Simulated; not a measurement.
What strain does to KYSe2 (ordering on rocksalt)

KYSe2 as one 4-atom ordering (R-3m) on the rocksalt lattice, relaxed with r2SCAN in a PAW code. The symmetry is R-3m (No. 166, trigonal); conventional cell a = 4.200 Å, c = 22.831 Å, 29.07 Å³ an atom. K is surrounded by 6 Se at 3.30 Å; Y is surrounded by 6 Se at 2.89 Å; Se is surrounded by 3 Y at 2.89 Å and 3 K at 3.30 Å.

The axes x, y and z are those of this cell:
```yaml
crystal:
  lattice:
    - [2.10014, 1.21251, 7.61039]
    - [-2.10014, 1.21251, 7.61039]
    - [0.00000, -2.42503, 7.61039]
  atoms:
    - { symbol: K, position: [0.00000, 0.00000, 0.00000] }
    - { symbol: Y, position: [0.50000, 0.50000, 0.50000] }
    - { symbol: Se, position: [0.23543, 0.23543, 0.23543] }
    - { symbol: Se, position: [0.76457, 0.76457, 0.76457] }
```

Unstrained: The PBE gap is indirect, 1.940 eV (Γ to F), below the direct gap of 2.730 eV at F. r2SCAN gives an indirect gap of 2.358 eV, from Γ to F; the least direct gap is 3.166 eV at F. With HSE06 the valence top lies at Γ and the conduction bottom at F, 2.812 eV higher; the smallest vertical gap, at F, is 3.704 eV. Meshes: PBE 8×8×8, r2SCAN 8×8×8, HSE06 6×6×6. Strains are changes of length per length, and xy shears are angles. After each strain the atoms were relaxed again with r2SCAN within the symmetry that the strain leaves, so tilts or polar shifts that break it weren't tested; points keep the names that they have in the unstrained zone. Note: simulated data, non-magnetic, for a generated structure that need not be the stable one.

Changes of the least gap in eV (an overlap counts as a negative gap):

| strain | volume change (%) | space group | PBE | r2SCAN | HSE06 | energy rise, r2SCAN (meV/atom) |
| --- | --- | --- | --- | --- | --- | --- |
| xy shear, engineering strain (angle) +4.0 % | 0.0 | P-1 | -0.090 | -0.094 | – | 4.4 |
| isotropic +0.5 % on every length | +1.5 | R-3m | +0.033 | +0.033 | +0.036 | 0.9 |
| isotropic +1.5 % on every length | +4.6 | R-3m | +0.095 | +0.095 | +0.104 | 7.1 |
| epitaxial -1.0 % in the xy plane, free normal strain +0.66 % | -1.3 | R-3m | -0.072 | -0.074 | -0.078 | 1.6 |

Xy shear, engineering strain (angle) +4.0 %. r2SCAN: the gap goes from 2.358 to 2.264 eV (-0.094 eV); with r2SCAN the top three valence levels at Γ, grouped 2+1 from the top over 316 meV, become 1+1+1 over 408 meV. Stress change with r2SCAN, compression positive: xx +0.03, yy +0.07, zz +0.04, xy -1.22, xz -0.35, yz +0.03 GPa.

Isotropic +0.5 % on every length. HSE06: the gap goes from 2.812 to 2.848 eV (+0.036 eV); with r2SCAN the top three valence levels at Γ, grouped 2+1 from the top over 316 meV, become 2+1 over 305 meV. Stress change with r2SCAN, compression positive: xx -0.61, yy -0.61, zz -0.52 GPa. For HSE06, dE_g/d ln V = 2.4 eV over this step.

Isotropic +1.5 % on every length. HSE06: the gap goes from 2.812 to 2.916 eV (+0.104 eV); with r2SCAN the top three valence levels at Γ, grouped 2+1 from the top over 316 meV, become 2+1 over 285 meV. Stress change with r2SCAN, compression positive: xx -1.71, yy -1.71, zz -1.43 GPa. For HSE06, dE_g/d ln V = 2.3 eV over this step.

Epitaxial -1.0 % in the xy plane, free normal strain +0.66 %. HSE06: the gap goes from 2.812 to 2.734 eV (-0.078 eV); with r2SCAN the top three valence levels at Γ, grouped 2+1 from the top over 316 meV, become 2+1 over 408 meV. Stress change with r2SCAN, compression positive: xx +0.93, yy +0.93, zz +0.01 GPa.

The runs are scalar-relativistic, without spin-orbit coupling.

The splittings at Γ are without spin-orbit coupling, which regroups them where it is of like size or larger.

Wall-clock times with 4 atoms in the input: PBE single point (5 runs), 3.8 to 13 s each; r2SCAN single point (5 runs), 10 to 36 s each; HSE06 single point (4 runs), 4.1 to 4.5 min each. They ran on 4 threads of Arm Neoverse V1. Launch command: `dft run input.yaml --threads 4 --pin off --max-ram 4608MiB --backend cpu --events-out ev --progress --plain --runs-dir out`. The times give a sense of scale, and aren't a controlled comparison. The hosts were shared, so the times are rough. The program was a development build.
